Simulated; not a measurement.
# N started in the widest void in wurtzite GaN, 97 atoms, charge +1

All numbers come from an electronic-structure code (PAW, plane waves, no spin–orbit coupling) at the single k point (¼, ¼, ¼) without its symmetry partners. The atoms were relaxed with PBEsol in a fixed cell; other functionals are single points on those atoms unless said otherwise. The valence top and gap of the host come from its small cell on a dense mesh, with the band extrema sought between the mesh points, lined up by the mean potential, PBEsol gap 1.87 eV, HSE06 gap 3.19 eV. The charge correction uses an assumed dielectric constant of 9.5.

Relaxed structure:

```
Ga N
1.0
     9.54824    0.00000    0.00000
     0.00000   11.02535    0.00000
     0.00000    0.00000   10.37124
Ga N
48 49
Direct
  0.16590 0.08382 0.25027
  0.16941 0.07949 0.75012
  0.99962 0.33328 0.24518
  0.02071 0.31618 0.76238
  0.49687 0.08382 0.25027
  0.49329 0.07943 0.75011
  0.33138 0.33419 0.25168
  0.33139 0.33470 0.74958
  0.16489 0.58491 0.24955
  0.16381 0.58381 0.74936
  0.99854 0.83540 0.24841
  0.00103 0.83954 0.74894
  0.83140 0.08332 0.25110
  0.83138 0.08255 0.74990
  0.66318 0.33328 0.24516
  0.64206 0.31608 0.76241
  0.49792 0.58493 0.24953
  0.49899 0.58383 0.74936
  0.33139 0.83379 0.24909
  0.33136 0.83028 0.74912
  0.83140 0.58890 0.24035
  0.83149 0.61248 0.75186
  0.66426 0.83541 0.24840
  0.66182 0.83955 0.74895
  0.99829 0.16745 0.49887
  0.99885 0.16298 0.00313
  0.33144 0.16812 0.49992
  0.33144 0.16732 0.00049
  0.16359 0.41799 0.49887
  0.16748 0.41838 0.00260
  0.99891 0.67043 0.49643
  0.00024 0.66846 0.99791
  0.66459 0.16742 0.49886
  0.66408 0.16295 0.00312
  0.49930 0.41797 0.49881
  0.49536 0.41837 0.00262
  0.33144 0.66746 0.49904
  0.33144 0.66703 0.99936
  0.16579 0.91813 0.49814
  0.16589 0.91659 0.99999
  0.83143 0.42493 0.46729
  0.83150 0.41609 0.99550
  0.66404 0.67043 0.49638
  0.66273 0.66845 0.99792
  0.49711 0.91813 0.49814
  0.49701 0.91658 0.99999
  0.83147 0.91802 0.49877
  0.83147 0.91692 0.99929
  0.99821 0.16579 0.18954
  0.00213 0.15950 0.68743
  0.33143 0.16837 0.18833
  0.33143 0.16833 0.68834
  0.16610 0.41824 0.18926
  0.16290 0.41634 0.68806
  0.00031 0.66922 0.18459
  0.00293 0.67430 0.68536
  0.66467 0.16580 0.18953
  0.66067 0.15942 0.68744
  0.49680 0.41825 0.18925
  0.50001 0.41634 0.68806
  0.33145 0.66726 0.18738
  0.33147 0.66410 0.68709
  0.16556 0.91782 0.18757
  0.16850 0.91627 0.68618
  0.83146 0.41848 0.18571
  0.83137 0.36972 0.72220
  0.66259 0.66922 0.18459
  0.66003 0.67426 0.68537
  0.49733 0.91783 0.18757
  0.49439 0.91617 0.68619
  0.83144 0.91767 0.18716
  0.83145 0.91733 0.68705
  0.16530 0.08509 0.43798
  0.16573 0.08299 0.93805
  0.99840 0.33406 0.43492
  0.00241 0.33096 0.94527
  0.49740 0.08507 0.43797
  0.49699 0.08300 0.93805
  0.33134 0.33511 0.43972
  0.33136 0.33395 0.93763
  0.16415 0.58444 0.43785
  0.16487 0.58327 0.93695
  0.99859 0.83655 0.43630
  0.99841 0.83488 0.93667
  0.83136 0.08494 0.43893
  0.83135 0.08391 0.93785
  0.66429 0.33404 0.43489
  0.66036 0.33099 0.94530
  0.49859 0.58444 0.43785
  0.49790 0.58325 0.93693
  0.33136 0.83374 0.43700
  0.33136 0.83279 0.93712
  0.83137 0.59357 0.42675
  0.83137 0.58457 0.93492
  0.66414 0.83656 0.43631
  0.66431 0.83488 0.93668
  0.83142 0.46315 0.65132
```

Chemical potentials μ are those of reference phases of the elements at zero temperature by the same functional (the usual solids, diamond for C, grey Sn, and the molecules H2, N2, O2, F2, Cl2, Br2 and S8).

```tsv
functional	E(defect) − E(host) − Σ nμ + q·E_VBM (eV)	monopole (eV)	alignment (eV)	formation energy at E_F = VBM (eV)	moment (μB)	wall time, shared host
PBEsol	2.96	0.21	0.00	3.17	2.0	20 s on NVIDIA H100 (relaxation)
```

Q: Estimate the formation energy and moment that HSE06 gives on these atoms.

A: 2.79 eV at E_F = VBM (2.57 eV before the monopole term 0.21 eV and the alignment 0.01 eV), moment 2.0 μB.

HSE06 one-electron levels near the gap (the ten most localised at most), from the host's valence top, not corrected for the charge's images:

| level (eV) | spin | filling | atoms sharing it | element of the atom with most weight |
| --- | --- | --- | --- | --- |
| -0.22 | up | 1.00 | 58.3 | spread |
| -0.19 | down | 1.00 | 57.4 | spread |
| -0.12 | up | 1.00 | 57.9 | spread |
| -0.09 | down | 1.00 | 58.2 | spread |
| -0.01 | up | 1.00 | 7.5 | N |
| 0.05 | up | 1.00 | 7.4 | N |
| 2.95 | down | 0.00 | 3.8 | N |
| 2.97 | down | 0.00 | 3.9 | N |

PBEsol tends to spread a hole over several anions where a hybrid would trap it on one, and single points on PBEsol atoms lack that distortion.

All elements are taken at their own reference at once; growth conditions shift these energies, within the limits that competing phases set.

One k point and a cell of this size can leave errors of several tenths of an eV in such numbers.
